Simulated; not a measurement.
Ca2SeS, ordered on the rocksalt lattice (P4/mmm) with 4 atoms a cell, relaxed with r2SCAN. It is tetragonal, P4/mmm (No. 123); conventional cell a = 4.115 Å, c = 5.820 Å, 24.64 Å³ an atom. S has 6 Ca at 2.91 Å; Ca has 2 S at 2.91 Å and 4 Se at 2.91 Å; Se has 6 Ca at 2.91 Å; Ca has 2 Se at 2.91 Å and 4 S at 2.91 Å.

4 runs of a PAW code on this cell differ in the functional (and in the settings that go with it). Levels are in eV from each run's valence top; v1 is the last filled band, c1 the first empty one.

Run A, mean stress 0.0 GPa (compression positive):

| point | v5 | v3 | v1 | c1 | c2 | c3 |
| --- | --- | --- | --- | --- | --- | --- |
| Γ | -0.90 | -0.01 | 0.00 | 2.64 | 4.42 | 4.42 |
| X | -2.43 | -1.41 | -1.09 | 5.31 | 5.59 | 5.69 |
| M | -2.43 | -0.90 | -0.85 | 2.65 | 2.65 | 5.83 |

Run B, mean stress +0.5 GPa (compression positive):

| point | v5 | v3 | v1 | c1 | c2 | c3 |
| --- | --- | --- | --- | --- | --- | --- |
| Γ | -0.88 | -0.01 | 0.00 | 2.19 | 3.68 | 3.92 |
| X | -2.43 | -1.41 | -1.09 | 4.77 | 5.06 | 5.13 |
| M | -2.40 | -0.88 | -0.83 | 2.20 | 2.20 | 5.24 |

Run C, mean stress +0.1 GPa (compression positive):

| point | v5 | v3 | v1 | c1 | c2 | c3 |
| --- | --- | --- | --- | --- | --- | --- |
| Γ | -1.02 | -0.01 | 0.00 | 3.88 | 5.34 | 5.90 |
| X | -2.73 | -1.56 | -1.16 | 6.75 | 7.08 | 7.33 |
| M | -2.73 | -1.00 | -0.93 | 3.88 | 3.88 | 7.13 |

Run D, mean stress +0.2 GPa (compression positive):

| point | v5 | v3 | v1 | c1 | c2 | c3 |
| --- | --- | --- | --- | --- | --- | --- |
| Γ | -0.99 | -0.02 | 0.00 | 3.18 | 4.66 | 5.18 |
| X | -2.67 | -1.53 | -1.13 | 6.02 | 6.35 | 6.59 |
| M | -2.68 | -0.99 | -0.92 | 3.18 | 3.18 | 6.42 |

Problem. Match the runs to PBE, r2SCAN, HSE06, PBE0.

Solution. A is r2SCAN, B is PBE, C is PBE0, D is HSE06. In order of the gap: PBE 2.19, r2SCAN 2.64, HSE06 3.18, PBE0 3.88 eV.

The cell comes from a prototype generator: it can be a known phase or a hypothetical one. Spin polarisation is off.

Spin-orbit coupling is left out.

The program warns that its thresholds are loose for a hybrid's stress.

The meshes of the hybrids are coarse, so their gaps aren't converged to the digits shown.

Wall time of the runs with 4 atoms in the input: PBE band structure, 3.5 s; r2SCAN single point, 4.8 s; PBE relaxation, 7.6 s; r2SCAN relaxation, 14 s; PBE0 single point, 70 s; HSE06 single point, 70 s. They ran on 2 threads (processor not recorded). Each time covers all that its run computed. The program was a development build.
